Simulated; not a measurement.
Theory: DFT PBE, scalar-relativistic, plane waves, PAW. All cells share a 420 eV cutoff and Γ-centred k meshes spaced at most about 0.3 Å⁻¹ (about 0.25 or finer for metals, 2π included). No spin polarisation in the final relaxations.

All energies are static (0 K, no zero-point motion).

Two relaxed structures of Mo5Ru:

A.

```
CELL_PARAMETERS angstrom
2.76888 0.00000 0.00000
-1.38444 2.39792 0.00000
0.00000 0.00000 14.16650
ATOMIC_POSITIONS crystal
Mo 0.33333 0.66667 0.84303
Mo 0.66667 0.33333 0.67070
Mo 0.00000 0.00000 0.50000
Mo 0.33333 0.66667 0.32930
Mo 0.66667 0.33333 0.15697
Ru 0.00000 0.00000 0.00000
```

B.

```
CELL_PARAMETERS angstrom
2.76343 0.00000 0.00000
-1.38172 2.39320 0.00000
0.00000 0.00000 14.21033
ATOMIC_POSITIONS crystal
Mo 0.33333 0.66667 0.82812
Mo 0.33333 0.66667 0.17188
Mo 0.66667 0.33333 0.00000
Mo 0.66667 0.33333 0.34446
Mo 0.66667 0.33333 0.65554
Ru 0.33333 0.66667 0.50000
```

**Question.** Which is lower in energy, and by how much?

**Answer.** They are level within the accuracy (6 meV/atom apart, with B the lower in these runs). A has Mo and Ru ordered on fcc sites, space group P-3m1 (No. 164), 15.7 Å³/atom and no gap on its mesh; B has Mo and Ru ordered on hcp sites, space group P-6m2 (No. 187), 15.7 Å³/atom and no gap. Even the lower one lies +0.31 eV/atom against the reference forms of the elements (uncorrected), so neither is stable at this level. In A, Mo on a site of symmetry 3m is surrounded by 3 Ru at 2.74 Å and 9 Mo at 2.77–2.92 Å; around Mo on a second site of symmetry 3m lie 12 Mo at 2.77–2.92 Å; around Ru lie 6 Mo at 2.74 Å and 6 Ru at 2.77 Å; 1 more site not described. In B, Mo on a site of symmetry 3m has 12 Mo at 2.76–2.93 Å; Mo on a site of symmetry -6m2 is surrounded by 12 Mo at 2.76–2.92 Å; Ru is surrounded by 6 Mo at 2.73 Å and 6 Ru at 2.76 Å; 1 more site not described. Both come from invented guesses. A third cell relaxed alike, in P4/mmm, lies 72 meV/atom below the lower of the two.

For metals, differences of a few meV/atom aren't resolved. Cells relaxed within their symmetry can be saddle points.

Time and hardware: 3 of the runs behind this (PBE cell relaxation; inputs of 6 atoms) needed 4.7 to 8 min of wall time each, on one thread of AMD EPYC (Zen 3). Launch command: `dft run input.yaml --threads 1 --pin off --max-ram 2560MiB --backend cpu --events-out ev --progress --plain --runs-dir out`. The hosts were shared with other jobs. The program was a development build.
